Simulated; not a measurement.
This trial cell of ZnCdTeS4 was written down by chemical analogy (Imma, No. 74). Its size is a guess.

Space group Imma (No. 74). a = 7.670 Å, b = 7.670 Å, c = 10.850 Å, α = 90.00°, β = 90.00°, γ = 90.00°
```tsv
atom	site	symmetry	x	y	z
Zn	4c	.2/m.	0.7500	0.7500	0.7500
Cd	4e	mm2	0.0000	0.2500	0.8750
Te	4a	2/m..	0.0000	0.5000	0.0000
S	8h	m..	0.5000	0.5280	0.7640
S	8i	.m.	0.2780	0.2500	0.0140
```

Level of theory: DFT PBE, scalar-relativistic, plane waves, PAW. Cutoff 420 eV, Gaussian smearing, Γ-centred meshes. Cell and atoms relax first on a coarse mesh, the cell is then made exact in the group found at 0.06 to 0.08 Å, and last on a converged mesh; the steps can't lower the symmetry of their start. No spin polarisation.

A guess keeps its type if space group and coordination stay and the shape of the cell changes little (axis ratios within about 15 %, angles within 6°); the volume may change.

**Question.** Does this structure survive the relaxation?

**Answer.** It doesn't keep its type. The symmetry stays Imma (No. 74). The volume per atom grows by 1.6 %, from 22.8 to 23.2 Å³. The shortest distance goes from 2.35 Å (Cd–Te) to 2.51 Å (Zn–S). Counting neighbours within 15 % of an atom's shortest distance, the start has Cd 6, S 4, Te 2, Zn 6 and the end Cd 4, S 4, Te 6, Zn 6. In detail, at the end Zn is surrounded by 6 S at 2.51–2.66 Å; Cd has 4 S at 2.52–2.62 Å; around Te lie 6 S at 2.69 Å; S on its first site has 2 Zn at 2.51 Å, 1 Cd at 2.52 Å and 1 Te at 2.69 Å; 1 more site not described.

```
Zn Cd Te S
1.0
    -3.76135    3.85488    5.58941
     3.76135   -3.85488    5.58941
     3.76135    3.85488   -5.58941
Zn Cd Te S
2 2 2 8
Direct
  0.00000 0.50000 0.00000
  0.00000 0.00000 0.50000
  0.39968 0.64968 0.75000
  0.60032 0.35032 0.25000
  0.00000 0.00000 0.00000
  0.50000 0.00000 0.50000
  0.77403 0.23925 0.53478
  0.22597 0.76075 0.46522
  0.20446 0.23925 0.96522
  0.79554 0.76075 0.03478
  0.76215 0.26101 0.99886
  0.76215 0.76329 0.50114
  0.23785 0.73899 0.00114
  0.23785 0.23671 0.49886
```

The zero of energy is the elements' standard structures at the same level; no fitted shifts are applied.

**Question.** At what energy does it end?

**Answer.** −0.291 eV/atom. It lies below the elements, which doesn't yet make it stable against other compounds or structures.

The last run used a 6×6×6 mesh for its 14-atom cell and Gaussian smearing of 0.02 eV. These runs have no spin–orbit coupling, which can matter for Te. The reference forms of S and Te are held partly by dispersion forces, which this level lacks. A structure relaxed within its symmetry needn't be a true minimum.

Cost: of two of the runs behind this (PBE cell relaxation; inputs of 14 atoms), the shorter took 3.2 min of wall time and the longer 11 min, on one thread of Arm Neoverse V2. Launch command: `dft run input.yaml --threads 1 --pin off --max-ram 2560MiB --backend cpu --events-out ev --progress --plain --runs-dir out`. The hosts were shared with other jobs. The program was a development build.
